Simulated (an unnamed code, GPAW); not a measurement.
Te2Pt: PBE in single-zeta orbitals, run from Python

These are simulated results from GPAW 26.7.0, not measurements. The cell was built from a prototype and was relaxed with r2SCAN in plane waves (unnamed code). It may be hypothetical. It is a single sheet, repeated along a and b, with vacuum along c. All runs are without spin polarisation.

The sheet's in-plane cell has a = 3.983 Å, b = 3.983 Å (γ = 120.0°), and its outermost atoms lie 2.79 Å apart along the normal. Pt is surrounded by 6 Te at 2.69 Å; Te is surrounded by 3 Pt at 2.69 Å.

The basis is minimal: single zeta, one radial function for each shell that the log's basis lists. It describes the filled bands fairly and the empty ones poorly.

run.py reads:

```python
import json
from ase import Atoms
from gpaw import GPAW, PW, FermiDirac

atoms = Atoms(['Pt', 'Te', 'Te'],
              cell=[[3.98339531, 0.0, 0.0], [-1.99169765, 3.44972153, 0.0], [0.0, 0.0, 30.52658753]],
              scaled_positions=[[0.0, 0.0, 0.294824962], [0.333333333, 0.666666667, 0.340599299], [0.666666667, 0.333333333, 0.249050624]],
              pbc=True)
calc = GPAW(mode='lcao', basis='sz(dzp)', h=0.2, xc='PBE', kpts={'size': (6, 6, 1), 'gamma': True},
            occupations=FermiDirac(0.02), maxiter=100, legacy_gpaw=True, txt='gpaw.txt')
atoms.calc = calc
res = {'energy': atoms.get_potential_energy(force_consistent=True)}
res['electrons'] = calc.get_number_of_electrons()
res['k'] = calc.get_ibz_k_points().tolist()
res['levels'] = [calc.get_eigenvalues(kpt=i).tolist() for i in range(len(res['k']))]
points = [[0.0, 0.0, 0.0], [0.5, 0.0, 0.0], [0.333333, 0.333333, 0.0], [0.242188, 0.242188, 0.0], [0.2, 0.0, 0.0]]
bands = calc.fixed_density(kpts=points, symmetry='off', txt='bands.txt')
res['points'] = [bands.get_eigenvalues(kpt=i).tolist() for i in range(len(points))]
json.dump(res, open('results.json', 'w'))
print('free energy (eV):', round(res['energy'], 5))
```

Command: `python run.py`.

The log gpaw.txt, trimmed of paths, versions and times, then the last line on the terminal. An iter line gives the energy in eV and the logarithms of the changes of orbitals (plane waves alone) and density (c: converged):

```
___ ___ ___ _ _ _
 |   |   |_  | | | |

 | | | | | . | | | |

 |__ |  _|___|_____|  26.7.0
 |___|_|

Input parameters:
  basis: sz(dzp)
  h: 0.2
  kpts: {gamma: True,
         size: (6, 6, 1)}
  maxiter: 100
  mode: lcao
  occupations: {fixmagmom: False,
                name: fermi-dirac,
                width: 0.02}
  xc: PBE

System changes: positions, numbers, cell, pbc, initial_charges, initial_magmoms

Initialize ...

species:
  Pt:
    name:    Platinum
    Z:       78.0
    valence: 16
    core:    62
    charge:  0.0  # [|e|]
    compensation charges:
      type: gauss
      rc: 0.41  # [Å]
      lmax: 2
    cutoffs:
      filter: 2.26  # [Å]
      core: 2.26  # [Å]
    projectors
    | kind |    occ | energy [eV] | rcut [Å] |

    |------|--------|-------------|----------|

    |   6s |  1.000 |      -5.628 |    1.307 |

    |   5p |  6.000 |     -56.051 |    1.371 |

    |   6p |  0.000 |      -0.845 |    1.371 |

    |   5d |  9.000 |      -6.153 |    1.307 |

    |    s |        |      21.583 |    1.307 |

    |    d |        |      21.058 |    1.307 |

    LCAO basis set for Pt:
      Name: sz(dzp)
      Number of radial functions: 4
      Number of spherical harmonics: 12
        l=0, rc=8.5938 Bohr: 6s-sz confined orbital
        l=1, rc=3.5781 Bohr: 5p-sz confined orbital
        l=1, rc=13.6250 Bohr: 6p-sz confined orbital
        l=2, rc=6.0938 Bohr: 5d-sz confined orbital
      Number of RI-basis functions 0

  Te:
    name:    Tellurium
    Z:       52.0
    valence: 6
    core:    46
    charge:  0.0  # [|e|]
    compensation charges:
      type: gauss
      rc: 0.36  # [Å]
      lmax: 2
    cutoffs:
      filter: 2.09  # [Å]
      core: 3.17  # [Å]
    projectors
    | kind |    occ | energy [eV] | rcut [Å] |

    |------|--------|-------------|----------|

    |   5s |  2.000 |     -15.089 |    1.180 |

    |   5p |  4.000 |      -5.955 |    1.196 |

    |    s |        |      12.123 |    1.180 |

    |    p |        |      21.256 |    1.196 |

    |    d |        |       0.000 |    1.238 |

    LCAO basis set for Te:
      Name: sz(dzp)
      Number of radial functions: 2
      Number of spherical harmonics: 4
        l=0, rc=6.2500 Bohr: 5s-sz confined orbital
        l=1, rc=8.0156 Bohr: 5p-sz confined orbital
      Number of RI-basis functions 0

Reference energy: -869956.729635  # eV

Spin-paired calculation

Convergence criteria:
 Maximum [total energy] change in last 3 cyles: 0.0005 eV / valence electron
 Maximum integral of absolute [dens]ity change: 0.0001 electrons / valence electron
 Maximum integral of absolute [eigenst]ate change: 4e-08 eV^2 / valence electron
 Maximum number of scf [iter]ations: 100
 (Square brackets indicate name in SCF output, whereas a 'c' in
 the SCF output indicates the quantity has converged.)

Symmetries present (total): 2

  ( 1  1  0)  ( 1  0  0)
  ( 0 -1  0)  ( 0  1  0)
  ( 0  0  1)  ( 0  0  1)

36 k-points: 6 x 6 x 1 Monkhorst-Pack grid + [1/12,1/12,0.000000]
13 k-points in the irreducible part of the Brillouin zone
       k-points in crystal coordinates                weights
   0:     0.00000000    0.00000000    0.00000000          1/36
   1:     0.16666667   -0.33333333    0.00000000          2/36
   2:     0.16666667   -0.16666667    0.00000000          4/36
   3:     0.16666667    0.00000000    0.00000000          2/36
   4:     0.33333333   -0.33333333    0.00000000          4/36
   5:     0.33333333   -0.16666667    0.00000000          4/36
   6:     0.33333333    0.00000000    0.00000000          2/36
   7:     0.33333333    0.33333333    0.00000000          2/36
   8:     0.33333333    0.50000000    0.00000000          4/36
   9:     0.50000000    0.00000000    0.00000000          1/36
          ...
  12:     0.50000000    0.50000000    0.00000000          2/36

Wave functions: LCAO
  Diagonalizer: Serial LAPACK
  Atomic Correction: dense with blas
  Data-type: complex

Occupation numbers: Fermi-Dirac:
  width: 0.0200  # eV

Eigensolver
   LCAO using direct dense diagonalizer

Densities:
  Coarse grid: 16*16*152 grid
  Fine grid: 32*32*304 grid
  Total Charge: 0.000000

Density mixing:
  Method: separate
  Backend: msr1
  Linear mixing parameter: 0.05
  old densities: 10
  Width of damping distribution: 1.1
  Damping of long wavelength oscillations: 20

Hamiltonian:
  XC and Coulomb potentials evaluated on a 32*32*304 grid
  Using the PBE Exchange-Correlation functional
  Interpolation: tri-quintic (5. degree polynomial)
  Poisson solver: FastPoissonSolver using
    Stencil: 8*3+1=25 point O(h^6) finite-difference Laplacian
    FFT axes: [np.int64(0), np.int64(1), np.int64(2)]
    FST axes: []

XC parameters: PBE with 2 nearest neighbor stencil

Total number of cores used: 1

Number of atoms: 3
Number of atomic orbitals: 20
Number of bands in calculation: 20
Number of valence electrons: 28
Bands to converge: occupied
Positions:
   0 Pt     0.000000    0.000000    9.000000    ( 0.0000,  0.0000,  0.0000)
   1 Te     0.000000    2.299814   10.397334    ( 0.0000,  0.0000,  0.0000)
   2 Te     1.991698    1.149907    7.602666    ( 0.0000,  0.0000,  0.0000)

Unit cell:
           periodic     x           y           z      points  spacing
  1. axis:    yes    3.983395    0.000000    0.000000    16     0.2156
  2. axis:    yes   -1.991698    3.449722    0.000000    16     0.2156
  3. axis:    yes    0.000000    0.000000   30.526588   152     0.2008

  Lengths:   3.983395   3.983395  30.526588
  Angles:   90.000000  90.000000 120.000000

Effective grid spacing dv^(1/3) = 0.2209

iter:   1   -11.621730        c
iter:   2   -11.545966        c -1.33
iter:   3   -11.299558        c -1.35
iter:   4   -11.210663        c -1.84
iter:   5   -11.210301        c -2.76
iter:   6   -11.210047c       c -2.95
iter:   7   -11.210011c       c -3.34
iter:   8   -11.210007c       c -3.80
iter:   9   -11.210006c       c -4.31c

Converged after 9 iterations.

Energy contributions relative to reference atoms: (reference = -869956.729635)

Kinetic:        +32.087701
Potential:      -30.239153
External:        +0.000000
XC:             -13.185258
Entropy (-ST):   -0.000000
Local:           +0.126704
SIC:             +0.000000
--------------------------
Free energy:    -11.210006
Extrapolated:   -11.210006

Showing only first 2 kpts
 Kpt  Band  Eigenvalues  Occupancy
  0    12     -2.71820    2.00000
  0    13     -2.71794    2.00000
  0    14     -0.14929    0.00000
  0    15     -0.14903    0.00000

  1    12     -3.85308    2.00000
  1    13     -2.87565    2.00000
  1    14     -1.36691    0.00000
  1    15     -1.20017    0.00000

Fermi level: -2.01573

Gap: 1.251 eV
Transition (v -> c):
  (s=0, k=0, n=13, [0.00, 0.00, 0.00]) -> (s=0, k=3, n=14, [0.17, 0.00, 0.00])
Direct/indirect transitions are different
Direct gap: 1.390 eV
Transition at: (s=0, k=3, n=13, [0.17, 0.00, 0.00])

free energy (eV): -11.21001
```

The gap in the log is over the mesh alone; results.json adds the listed points. PBE in single-zeta orbitals gives a gap of 1.04 eV. On the same cell, plane-wave PBE (unnamed code, 12×12×1 k points and the special points) gives a gap of 0.71 eV and r2SCAN a gap of 0.86 eV; on shared hosts these took about 20 and 51 core-seconds on the 3-atom cell. Spin-orbit coupling, left out in all these runs, can cut or reorder the gap by tenths of an eV, up to about 1 eV with Pb or Bi.

Spin-orbit coupling is left out, which matters wherever the heavy atoms make up the band edges.
